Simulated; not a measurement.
input.yaml

```yaml
crystal:
  lattice:
    - [2.4836014582, 0.0, 0.0]
    - [-1.2418007291, 2.1508619557, 0.0]
    - [0.0, 0.0, 4.0219932926]
  atoms:
    - { symbol: Mn, position: [0.3333333333, 0.6666666667, 0.25], spin: 0.403, spin_axis: [0, 0, 1] }
    - { symbol: Mn, position: [0.6666666667, 0.3333333333, 0.75], spin: -0.403, spin_axis: [0, 0, 1] }
hamiltonian:
  xc: pbe
  pseudopotentials:
    kind: paw_fr
    paw:
      Mn: "pseudopotentials/Mn.paw"
basis:
  ecutwfc: 420
  fft_grid_basis: typed
kpoints:
  mp_grid: { grid: [14, 14, 8], shift: [0, 0, 0] }
magnetization:
  noncollinear: true
  spin_orbit: true
scf:
  occupations: { method: fermi_dirac, width: 0.05 }
```

Terminal output

```
Engine: dft, x86_64-unknown-linux-gnu
Pseudopotentials: kind: paw_fr
Pseudopotential: Mn, paw_fr, valence charge 15, recommended cutoff 420 eV (normal) 
Functional definition: PBE
  parameter kappa = 0.804
  parameter beta = 0.06672455060314922
  exchange = pbe_x(kappa = kappa, mu = beta*pi^2/3)
  correlation = pbe_c(beta = beta)
Crystal: 2 atoms, lattice volume = 21.485 Å³
Basis set: ecut = 420 eV, 391 PW (Γ)
Bands: 38, of which v1, the nominal top of the filled ones, is band 30 counted from 1 (29 counted from 0)
Symmetry: 12 space group operations + 12 with time reversal
Magnetic group: BNS 194.266 (UNI 1496), of the structure as read, at distance tolerance 2.8e-5 Å
k-points: 200 of 1568
Projection manifold: j_resolved (fully-relativistic pseudo-atomic orbitals)
Non-local potential: Mn, projectors of the file, l = 0: 3, l = 1: 4, l = 2: 6, l = 3: 2
PAW form: soft (Blöchl's): semilocal exchange-correlation on the pseudo side does not see the compensation charge
PAW one-centre angular grid: Mn, 590 points (default); XC on 64 Gauss nodes
Initial density: superposition of atomic densities (chi_scale 0.1, normalization cell)
Starting moments: Σ|m| = 0.806 μB on 2 of 2 sites
Initial wavefunctions: pseudopotential atomic-orbital guess
Functional: x = pbe(κ = 0.804, μ = 0.2195149727645171), c = pbe(β = 0.06672455060314922)
SCF iter   1: F=—  HF=-7798.590218 eV  |F-HF|=—  |Δ(HF+E_count)|=         —  Δρ=1.30e-1  dr2=2.55e0  dr2_m=3.29e-2  ethr=3.10e-3  |M|=6.78e-17 ∫|m|=5.60e-1 μB  |m|>n=0.0e0 m-floor=0.0e0 τ_xc=5.6e-16 mc-row=0.0e0 uncertified=4  β_m=0.30  ⟨swp⟩=7.9  Hψ=36445  notcnv=0  defer=8
SCF iter   2: F=—  HF=-7798.024570 eV  |F-HF|=—  |Δ(HF+E_count)|=   5.66e-1  Δρ=5.25e-2  dr2=4.65e-1  dr2_m=1.17e-2  ethr=3.10e-3  |M|=4.24e-17 ∫|m|=5.85e-1 μB  |m|>n=0.0e0 m-floor=0.0e0 τ_xc=1.0e-5 mc-row=0.0e0  β_m=0.30  ⟨swp⟩=2.7  Hψ=13690  notcnv=0  defer=258
SCF iter   3: F=—  HF=-7797.894723 eV  |F-HF|=—  |Δ(HF+E_count)|=   1.30e-1  Δρ=1.39e-2  dr2=1.40e-2  dr2_m=3.72e-3  ethr=1.55e-3  |M|=5.48e-17 ∫|m|=6.11e-1 μB  |m|>n=0.0e0 m-floor=0.0e0 τ_xc=1.5e-5 mc-row=0.0e0  β_m=0.30  ⟨swp⟩=2.1  Hψ=11374  notcnv=0  defer=258
SCF iter   4: F=—  HF=-7797.895860 eV  |F-HF|=—  |Δ(HF+E_count)|=   1.14e-3  Δρ=7.08e-3  dr2=4.67e-5  dr2_m=2.47e-3  ethr=4.68e-5  |M|=1.08e-16 ∫|m|=6.07e-1 μB  |m|>n=0.0e0 m-floor=0.0e0 τ_xc=1.7e-5 mc-row=0.0e0  β_m=0.30  ⟨swp⟩=3.0  Hψ=16647  notcnv=0  defer=232
SCF iter   5: F=—  HF=-7797.897915 eV  |F-HF|=—  |Δ(HF+E_count)|=   2.06e-3  Δρ=5.41e-3  dr2=6.44e-4  dr2_m=1.44e-3  ethr=1.56e-7  |M|=3.87e-17 ∫|m|=6.07e-1 μB  |m|>n=0.0e0 m-floor=0.0e0 τ_xc=1.8e-5 mc-row=0.0e0  β_m=0.30  ⟨swp⟩=2.4  Hψ=14346  notcnv=0  defer=232
SCF iter   6: F=—  HF=-7797.899592 eV  |F-HF|=—  |Δ(HF+E_count)|=   1.68e-3  Δρ=4.28e-3  dr2=5.54e-5  dr2_m=9.03e-4  ethr=1.56e-7  |M|=1.68e-16 ∫|m|=6.06e-1 μB  |m|>n=0.0e0 m-floor=0.0e0 τ_xc=1.8e-5 mc-row=0.0e0  β_m=0.30  ⟨swp⟩=2.0  Hψ=14736  notcnv=0  defer=232
SCF iter   7: F=—  HF=-7797.899936 eV  |F-HF|=—  |Δ(HF+E_count)|=   3.44e-4  Δρ=3.37e-3  dr2=1.90e-5  dr2_m=5.60e-4  ethr=1.56e-7  |M|=7.42e-17 ∫|m|=6.05e-1 μB  |m|>n=0.0e0 m-floor=0.0e0 τ_xc=1.9e-5 mc-row=0.0e0  β_m=0.30  ⟨swp⟩=2.3  Hψ=13129  notcnv=0  defer=232
Mixer restart at iter 7: flushing history
spin-set hold released at iteration 7 (site moments contracting): the magnetisation degrees of freedom join the quasi-Newton model from the next iteration; the mixer history was flushed
SCF iter   8: F=—  HF=-7797.900134 eV  |F-HF|=—  |Δ(HF+E_count)|=   1.98e-4  Δρ=2.65e-3  dr2=7.16e-6  dr2_m=3.46e-4  ethr=6.33e-8  |M|=8.52e-17 ∫|m|=6.05e-1 μB  |m|>n=0.0e0 m-floor=0.0e0 τ_xc=2.1e-5 mc-row=0.0e0  β_m=0.65  ⟨swp⟩=3.0  Hψ=14398  notcnv=0  defer=232
SCF iter   9: F=—  HF=-7797.900498 eV  |F-HF|=—  |Δ(HF+E_count)|=   3.63e-4  Δρ=6.43e-4  dr2=3.15e-6  dr2_m=2.04e-5  ethr=2.39e-8  |M|=8.27e-17 ∫|m|=6.08e-1 μB  |m|>n=0.0e0 m-floor=0.0e0 τ_xc=3.3e-5 mc-row=0.0e0  β_m=0.82  ⟨swp⟩=2.4  Hψ=14352  notcnv=0  defer=232
SCF iter  10: F=—  HF=-7797.900515 eV  |F-HF|=—  |Δ(HF+E_count)|=   1.69e-5  Δρ=5.84e-4  dr2=1.56e-5  dr2_m=1.68e-5  ethr=1.05e-8  |M|=1.29e-16 ∫|m|=6.11e-1 μB  |m|>n=0.0e0 m-floor=0.0e0 τ_xc=3.7e-5 mc-row=0.0e0  β_m=0.91  ⟨swp⟩=2.3  Hψ=13926  notcnv=0  defer=232
SCF iter  11: F=—  HF=-7797.900536 eV  |F-HF|=—  |Δ(HF+E_count)|=   2.19e-5  Δρ=6.93e-4  dr2=3.84e-5  dr2_m=2.36e-5  ethr=1.05e-8  |M|=7.82e-17 ∫|m|=6.19e-1 μB  |m|>n=0.0e0 m-floor=0.0e0 τ_xc=4.2e-5 mc-row=0.0e0  β_m=0.50  ⟨swp⟩=2.6  Hψ=14422  notcnv=0  defer=232
SCF iter  12: F=—  HF=-7797.900548 eV  |F-HF|=—  |Δ(HF+E_count)|=   1.16e-5  Δρ=6.95e-4  dr2=1.37e-5  dr2_m=2.38e-5  ethr=1.05e-8  |M|=2.07e-16 ∫|m|=6.30e-1 μB  |m|>n=0.0e0 m-floor=0.0e0 τ_xc=4.6e-5 mc-row=0.0e0  β_m=0.98  ⟨swp⟩=2.1  Hψ=13646  notcnv=0  defer=232
SCF iter  13: F=—  HF=-7797.900579 eV  |F-HF|=—  |Δ(HF+E_count)|=   3.11e-5  Δρ=6.55e-4  dr2=1.27e-5  dr2_m=2.11e-5  ethr=1.05e-8  |M|=8.00e-17 ∫|m|=6.49e-1 μB  |m|>n=0.0e0 m-floor=0.0e0 τ_xc=4.9e-5 mc-row=0.0e0  β_m=0.02  ⟨swp⟩=2.1  Hψ=13378  notcnv=0  defer=232
SCF iter  14: F=—  HF=-7797.900579 eV  |F-HF|=—  |Δ(HF+E_count)|=   3.79e-7  Δρ=5.81e-4  dr2=1.56e-6  dr2_m=1.66e-5  ethr=1.05e-8  |M|=4.04e-17 ∫|m|=6.56e-1 μB  |m|>n=0.0e0 m-floor=0.0e0 τ_xc=4.0e-5 mc-row=0.0e0  β_m=0.06  ⟨swp⟩=2.0  Hψ=13644  notcnv=0  defer=232
SCF iter  15: F=—  HF=-7797.900622 eV  |F-HF|=—  |Δ(HF+E_count)|=   4.23e-5  Δρ=4.78e-4  dr2=1.71e-6  dr2_m=1.13e-5  ethr=5.18e-9  |M|=1.29e-16 ∫|m|=6.82e-1 μB  |m|>n=0.0e0 m-floor=0.0e0 τ_xc=7.1e-5 mc-row=0.0e0  β_m=0.22  ⟨swp⟩=2.9  Hψ=14590  notcnv=0  defer=232
SCF iter  16: F=—  HF=-7797.900702 eV  |F-HF|=—  |Δ(HF+E_count)|=   8.07e-5  Δρ=3.74e-4  dr2=2.40e-6  dr2_m=7.17e-6  ethr=5.18e-9  |M|=1.85e-16 ∫|m|=7.50e-1 μB  |m|>n=0.0e0 m-floor=0.0e0 τ_xc=1.3e-4 mc-row=0.0e0  β_m=0.69  ⟨swp⟩=3.0  Hψ=17684  notcnv=0  defer=232
SCF iter  17: F=—  HF=-7797.900756 eV  |F-HF|=—  |Δ(HF+E_count)|=   5.31e-5  Δρ=1.40e-4  dr2=7.04e-7  dr2_m=1.10e-6  ethr=5.18e-9  |M|=4.38e-17 ∫|m|=8.24e-1 μB  |m|>n=0.0e0 m-floor=0.0e0 τ_xc=1.2e-4 mc-row=0.0e0  β_m=0.81  ⟨swp⟩=3.0  Hψ=17086  notcnv=0  defer=232
SCF iter  18: F=—  HF=-7797.900759 eV  |F-HF|=—  |Δ(HF+E_count)|=   3.17e-6  Δρ=5.81e-5  dr2=8.45e-9  dr2_m=1.90e-7  ethr=3.33e-10  |M|=2.20e-17 ∫|m|=8.58e-1 μB  |m|>n=0.0e0 m-floor=0.0e0 τ_xc=1.0e-4 mc-row=0.0e0  β_m=0.90  ⟨swp⟩=5.4  Hψ=34400  notcnv=0
SCF iter  19: F=—  HF=-7797.900760 eV  |F-HF|=—  |Δ(HF+E_count)|=   8.00e-7  Δρ=2.22e-5  dr2=1.59e-8  dr2_m=2.74e-8  ethr=2.82e-11  |M|=4.48e-17 ∫|m|=8.42e-1 μB  |m|>n=0.0e0 m-floor=0.0e0 τ_xc=8.5e-5 mc-row=0.0e0  β_m=0.95  ⟨swp⟩=4.1  Hψ=26750  notcnv=0
SCF iter  20: F=—  HF=-7797.900760 eV  |F-HF|=—  |Δ(HF+E_count)|=   1.09e-7  Δρ=1.06e-5  dr2=3.78e-10  dr2_m=6.15e-9  ethr=2.82e-11  |M|=1.32e-16 ∫|m|=8.44e-1 μB  |m|>n=0.0e0 m-floor=0.0e0 τ_xc=8.1e-5 mc-row=0.0e0  β_m=0.98  ⟨swp⟩=3.2  Hψ=20736  notcnv=0
SCF iter  21: F=-7797.900760 eV  HF=-7797.900760 eV  |F-HF|=9.37e-11  |Δ(HF+E_count)|=   2.91e-8  Δρ=2.53e-6  dr2=2.40e-11  dr2_m=3.38e-10  ethr=1.26e-12  |M|=1.04e-17 ∫|m|=8.47e-1 μB  |m|>n=0.0e0 m-floor=0.0e0 τ_xc=7.9e-5 mc-row=0.0e0  ⟨swp⟩=4.0  Hψ=26663  notcnv=0
SCF 1 converged in 21 iterations: F = -7797.900760 eV  dr2 = 2.40e-11
SCF converged after 21 iterations
Magnetization: |M| = 0.0000 μB,  M = (-0.0000, +0.0000, +0.0000) μB
Absolute magnetization: 0.8470 μB (∫|m|, with the PAW one-centre terms)
  site 0: m = (-0.0000, -0.0000, +0.4051) μB, |m| = 0.4051 μB  (R = 1.02 Å)
  site 1: m = (+0.0000, -0.0000, -0.4051) μB, |m| = 0.4051 μB  (R = 1.02 Å)
Free energy (F): -7797.900760 eV
Harris-Foulkes:  -7797.900760 eV  (|F-HF|=9.37e-11)
Internal energy: -7797.880651 eV  (E = F + TS)
E sigma→0 (E₀):  -7797.890705 eV
Entropy (-TS):   -0.020109 eV (-10.054 meV/atom)
Fermi energy:    20.208164 eV
--- Per-component energies (eV) ---
  E_band       = -314.004353
  E_kinetic    = 617.248010
  E_local      = -3123.610826  (includes V_loc(G=0)·N_el)
  E_nonlocal   = 472.712461
  E_hartree    = 1301.067648
  E_xc         = -231.730078
  E_vxc        = -296.991929  (∫ρ·V_xc dr)
  E_paw        = -2592.756646  (= ΣΔE_a)
  E_vpaw       = -585.497514  (= ΣTr[D̂ρ^β])
  E_aug_tail   = -0.000017  (compensation charges beyond the density's cutoff)
  E_ewald      = -4240.811203
  E_smearing   = -0.020109  (= −TS)
  E_closure    = 0.000000  (closes the sum)
  Σ components = -7797.900760   (vs F -7797.900760, Δ=0.00e0)
```

Command:

```sh
dft run input.yaml --threads 1 --pin off --max-ram 3584MiB --backend cpu --events-out ev --progress --plain --runs-dir out
```

On 1 thread of Intel(R) Xeon(R) Platinum 8259CL CPU @ 2.50GHz (Skylake/Cascade Lake) (shared host) this took about 110 s of wall time and 110 s of CPU time.
